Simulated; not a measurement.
input.yaml

```yaml
crystal:
  lattice:
    - [-2.9873304472, 2.5836584696, 1.3065050202]
    - [2.5836584696, -2.9873304472, 1.3065050202]
    - [2.2405966391, 2.2405966391, -2.0458309866]
  atoms:
    - { symbol: Ru, position: [0.981302685, 0.018697315, 1.0] }
    - { symbol: Ru, position: [0.768697315, 0.231302685, 0.5] }
hamiltonian:
  xc: lda
  pseudopotentials:
    kind: paw
    paw:
      Ru: "pseudopotentials/Ru.paw"
basis:
  ecutwfc: 420
  fft_grid_basis: typed
kpoints:
  mp_grid: { grid: [28, 28, 19], shift: [0, 0, 0] }
magnetization:
  spin_polarized: false
scf:
  occupations: { method: fermi_dirac, width: 0.1 }
output:
  write_density: true
  write_potential: true
  elf: true
  volumetric_format: npy
```

and its output:

```
Warning: the record states the generating functional pbe (its physics header spells it `PBE`), which answers neither for hamiltonian.xc's functional nor for the lda family's — results may be inconsistent (PPs are generated against a specific XC)
Engine: dft, x86_64-unknown-linux-gnu
Pseudopotentials: kind: paw
Pseudopotential: Ru, paw, valence charge 16, recommended cutoff 420 eV (normal) 
Functional definition: SPW92
  exchange = slater_x
  correlation = pw_c
Crystal: 2 atoms, lattice volume = 28.016 Å³
Basis set: ecut = 420 eV, 541 PW (Γ)
Bands: 20, of which v1, the nominal top of the filled ones, is band 16 counted from 1 (15 counted from 0)
Symmetry: 4 space group operations
Space group: C2/c (ITA 15), of the structure as read, at distance tolerance 3.0e-5 Å
k-points: 3865 of 14896
Non-local potential: Ru, projectors of the file, l = 0: 3, l = 1: 2, l = 2: 2, l = 3: 1
PAW form: soft (Blöchl's): semilocal exchange-correlation on the pseudo side does not see the compensation charge
PAW frozen core: Ru, regenerated for the run's functional, and the local potential with it (the file was generated under x = pbe(κ = 0.804, μ = 0.2195149727645171), c = pbe(β = 0.06672455060314922))
PAW one-centre angular grid: Ru, 590 points (default); XC on 64 Gauss nodes
Initial density: superposition of atomic densities (neutral atoms: chi_scale 0, normalization atom), corrected by the library's trained network
Initial wavefunctions: pseudopotential atomic-orbital guess
Functional: x = slater, c = lda
SCF iter   1: F=—  HF=-11515.901452 eV  |F-HF|=—  |Δ(HF+E_count)|=         —  Δρ=1.27e-2  dr2=2.15e-2  ethr=1.77e-3  ⟨swp⟩=5.0  Hψ=307852  notcnv=0
SCF iter   2: F=—  HF=-11515.897626 eV  |F-HF|=—  |Δ(HF+E_count)|=   3.83e-3  Δρ=6.66e-3  dr2=5.63e-3  ethr=6.71e-5  ⟨swp⟩=2.7  Hψ=150759  notcnv=0
SCF iter   3: F=—  HF=-11515.896462 eV  |F-HF|=—  |Δ(HF+E_count)|=   1.16e-3  Δρ=8.91e-4  dr2=3.84e-4  ethr=1.76e-5  ⟨swp⟩=2.0  Hψ=108236  notcnv=0
SCF iter   4: F=—  HF=-11515.896394 eV  |F-HF|=—  |Δ(HF+E_count)|=   6.81e-5  Δρ=4.26e-4  dr2=1.04e-4  ethr=1.20e-6  ⟨swp⟩=2.2  Hψ=119371  notcnv=0
SCF iter   5: F=—  HF=-11515.896374 eV  |F-HF|=—  |Δ(HF+E_count)|=   2.08e-5  Δρ=1.85e-4  dr2=1.67e-5  ethr=3.24e-7  ⟨swp⟩=2.1  Hψ=100525  notcnv=0
SCF iter   6: F=—  HF=-11515.896370 eV  |F-HF|=—  |Δ(HF+E_count)|=   3.62e-6  Δρ=4.80e-5  dr2=1.12e-6  ethr=5.22e-8  ⟨swp⟩=2.0  Hψ=107245  notcnv=0
SCF iter   7: F=-11515.896370 eV  HF=-11515.896370 eV  |F-HF|=2.16e-8  |Δ(HF+E_count)|=   2.83e-7  Δρ=7.77e-6  dr2=2.53e-8  ethr=3.13e-10  ⟨swp⟩=1.8  Hψ=217068  notcnv=0
SCF 1 converged in 7 iterations: F = -11515.896370 eV  dr2 = 2.53e-8
SCF converged after 7 iterations
Free energy (F): -11515.896370 eV
Harris-Foulkes:  -11515.896370 eV  (|F-HF|=2.16e-8)
Internal energy: -11515.846329 eV  (E = F + TS)
E sigma→0 (E₀):  -11515.871350 eV
Entropy (-TS):   -0.050040 eV (-25.020 meV/atom)
Fermi energy:    22.346230 eV
--- Per-component energies (eV) ---
  E_band       = -142.337307
  E_kinetic    = 1031.674628
  E_local      = -2737.010131  (includes V_loc(G=0)·N_el)
  E_nonlocal   = 697.923629
  E_hartree    = 896.909261
  E_xc         = -379.543833
  E_vxc        = -478.424112  (∫ρ·V_xc dr)
  E_paw        = -6683.199894  (= ΣΔE_a)
  E_vpaw       = -450.315800  (= ΣTr[D̂ρ^β])
  E_aug_tail   = -0.000459  (compensation charges beyond the density's cutoff)
  E_ewald      = -4343.742900
  E_core_change = 1.143370  (= ΣΔE_core)
  E_smearing   = -0.050040  (= −TS)
  E_closure    = 0.000000  (closes the sum)
  Σ components = -11515.896370   (vs F -11515.896370, Δ=0.00e0)
--- Band table (eV; the first three rows and the last of 3865) ---
  k-point 0: bands = ["-50.6566", "-50.3294", "-21.2175", "-20.5107", "-20.3612", "-20.0172", "-19.9945", "-19.9775", "14.5791", "15.8334", "16.8443", "18.9178", "19.3306", "20.7871", "21.2303", "22.3280", "22.4809", "23.7248", "24.7255", "26.0693"]
  k-point 1: bands = ["-50.6526", "-50.3298", "-21.2089", "-20.5271", "-20.3573", "-20.0180", "-20.0146", "-19.9819", "14.6614", "15.9225", "16.8476", "18.9348", "19.3232", "20.7576", "21.2411", "21.9709", "22.8065", "23.7119", "24.2772", "26.6074"]
  k-point 2: bands = ["-50.6409", "-50.3311", "-21.1838", "-20.5736", "-20.3461", "-20.0724", "-20.0205", "-19.9959", "14.9021", "16.1807", "16.8567", "18.9699", "19.3091", "20.6693", "21.2766", "21.5326", "23.1543", "23.5973", "23.6822", "27.5684"]
  k-point 3864: bands = ["-50.4332", "-50.4188", "-21.2754", "-21.2692", "-20.1538", "-20.1320", "-20.1262", "-20.1151", "16.3667", "16.4271", "18.7065", "19.0517", "20.2227", "20.2414", "22.7247", "22.7260", "22.9791", "23.2248", "24.1576", "24.5080"]
```

The run behind this (2 atoms in its input) took 33 s of wall time on 2 threads of Intel Xeon 6975P-C (Granite Rapids). The host was shared, so the time is rough. The program was a development build.
